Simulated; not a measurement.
Geometry optimisation: input, command and trajectory.

```yaml
crystal:
  lattice:
    - [0.0, 2.8702297571, 2.8702297571]
    - [2.8702297571, 0.0, 2.8702297571]
    - [2.8702297571, 2.8702297571, 0.0]
  atoms:
    - { symbol: Fe, position: [0.0, 0.0, 0.0], spin: 3.33 }
    - { symbol: Co, position: [0.5, 0.5, 0.5], spin: 2.35 }
    - { symbol: Co, position: [0.25, 0.25, 0.25], spin: 2.26 }
    - { symbol: Co, position: [0.75, 0.75, 0.75], spin: 2.26 }
basis:
  ecutwfc: 500
kpoints:
  mp_grid: { grid: [6, 6, 6] }
hamiltonian:
  xc: r2scan
scf:
  occupations: { method: gaussian, width: 0.1 }
  lower_state_search: "off"
output:
  forces: true
  stress: true
  eigenvalues: true
  populations: true
magnetization:
  spin_polarized: true
relax:
  adjacent_minimum: "off"
  f_tol: 0.04
  max_steps: 70
  cell: { stress_tol: 0.4 }
```

```bash
dft run input.yaml --threads 1 --pin off --max-ram 3072MiB --backend cpu --events-out ev --progress --plain --runs-dir out
```

Computed with DFT r2SCAN, scalar-relativistic, plane waves, PAW.

Of 5 frames 5 are shown, positions in Å and forces in eV/Å; the SCF threshold varies from step to step. Steps run on the plane waves of an earlier cell, with a Pulay correction in the pressure. The basis is chosen afresh for the last frame, the zero of the energies, and at times for earlier ones too; energy and pressure step there, also at an unchanged geometry.

```xyz
4
Lattice="0.0000 2.8702 2.8702 2.8702 0.0000 2.8702 2.8702 2.8702 0.0000" Properties=species:S:1:pos:R:3:forces:R:3 pbc="T T T" step=1 free_energy_over_end_meV_per_atom=21.31 pressure_GPa=-9.81
Fe    0.0000    0.0000    0.0000    0.0000    0.0000    0.0000
Co    2.8702    2.8702    2.8702    0.0000    0.0000    0.0000
Co    1.4351    1.4351    1.4351    0.0000    0.0000    0.0000
Co    4.3053    4.3053    4.3053    0.0000    0.0000    0.0000
4
Lattice="0.0000 2.8368 2.8368 2.8368 0.0000 2.8368 2.8368 2.8368 0.0000" Properties=species:S:1:pos:R:3:forces:R:3 pbc="T T T" step=2 free_energy_over_end_meV_per_atom=2.98 pressure_GPa=-4.13
Fe    0.0000    0.0000    0.0000    0.0000    0.0000    0.0000
Co    2.8368    2.8368    2.8368    0.0000    0.0000    0.0000
Co    1.4184    1.4184    1.4184    0.0000    0.0000    0.0000
Co    4.2552    4.2552    4.2552    0.0000    0.0000    0.0000
4
Lattice="0.0000 2.8134 2.8134 2.8134 0.0000 2.8134 2.8134 2.8134 0.0000" Properties=species:S:1:pos:R:3:forces:R:3 pbc="T T T" step=3 free_energy_over_end_meV_per_atom=-0.52 pressure_GPa=0.64
Fe    0.0000    0.0000    0.0000    0.0000    0.0000    0.0000
Co    2.8134    2.8134    2.8134    0.0000    0.0000    0.0000
Co    1.4067    1.4067    1.4067    0.0000    0.0000    0.0000
Co    4.2202    4.2202    4.2202    0.0000    0.0000    0.0000
4
Lattice="0.0000 2.8164 2.8164 2.8164 0.0000 2.8164 2.8164 2.8164 0.0000" Properties=species:S:1:pos:R:3:forces:R:3 pbc="T T T" step=4 free_energy_over_end_meV_per_atom=-0.55 pressure_GPa=-0.02
Fe    0.0000    0.0000    0.0000    0.0000    0.0000    0.0000
Co    2.8164    2.8164    2.8164    0.0000    0.0000    0.0000
Co    1.4082    1.4082    1.4082    0.0000    0.0000    0.0000
Co    4.2246    4.2246    4.2246    0.0000    0.0000    0.0000
4
Lattice="0.0000 2.8164 2.8164 2.8164 0.0000 2.8164 2.8164 2.8164 0.0000" Properties=species:S:1:pos:R:3:forces:R:3 pbc="T T T" step=5 free_energy_over_end_meV_per_atom=0.00 pressure_GPa=-0.08
Fe    0.0000    0.0000    0.0000    0.0000    0.0000    0.0000
Co    2.8164    2.8164    2.8164    0.0000    0.0000    0.0000
Co    1.4082    1.4082    1.4082    0.0000    0.0000    0.0000
Co    4.2246    4.2246    4.2246    0.0000    0.0000    0.0000
```

The start puts this composition into another compound's structure type, which needn't suit it. At the end the space group is Fm-3m (tolerance 0.05 Å).

It took 93 s on 1 thread of Arm Neoverse V1, with other jobs on the host, peak memory 0.52 GiB.

The state reached may not be the lowest one. The k mesh is coarse. Only parallel moments were tried here.